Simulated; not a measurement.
The elements of this relaxed trial crystal are hidden behind letters.

```
lattice vectors (Å)
   3.7317    0.0000    0.0000
   0.0000    3.7317    0.0000
   0.0000    0.0000    5.3250
fractional positions
X 0.5000 0.5000 0.0000
Z 0.0000 0.0000 0.0000
Z 0.5000 0.5000 0.5000
Q 0.0000 0.0000 0.5000
```

Method: DFT PBE, scalar-relativistic, plane waves, PAW. Plane waves to 420 eV, a 12×12×10 mesh through Γ for the 4-atom cell and 0.10 eV Gaussian smearing; no spin polarisation.

- Space group: P4/mmm (No. 123)
- Conventional cell: a = 3.732 Å, c = 5.325 Å
- Volume per atom: 18.54 Å³
- Density: 4.60 g/cm³
- Energy over the elements: +0.08 eV/atom
- Gap on the 12×12×10 mesh of the 4-atom cell: 0 eV (a metal)

Energies are uncorrected and count from the elements' standard states at the same level.

Q: X is a p-block element of period 3, Z is a p-block element of period 4 and Q is a p-block element of period 3. Which elements are they?

A: X = Si, Z = Ge, Q = S, so the formula is SiGe2S. Density times volume gives a mean mass of 4.60 × 18.54/1.6605 = 51.4 u per atom, and this set has 51.4 u. Si is surrounded by 6 Ge at 2.64–2.66 Å; Ge on its first site has 4 Si at 2.64 Å and 2 S at 2.66 Å; S has 6 Ge at 2.64–2.66 Å; 1 more site not described. Swapping Si and S gives the same structure, so either order is right.

Symmetry constrained the relaxation, so the result can be a saddle point. Another cell of SiGe2S relaxed alike, in R3m, lies 12 meV/atom lower, so this cell isn't the stable form at this level.

Wall times with 4 atoms in the input, where recorded: PBE single point, 2.9 s; PBE cell relaxation (2 runs), 60 s to 2.5 min each. They ran on one thread of Arm Neoverse V2. Launch command: `dft run input.yaml --threads 1 --pin off --max-ram 2560MiB --backend cpu --events-out ev --progress --plain --runs-dir out`. Each time covers all that its run computed. The hosts were shared with other jobs. The program was a development build.
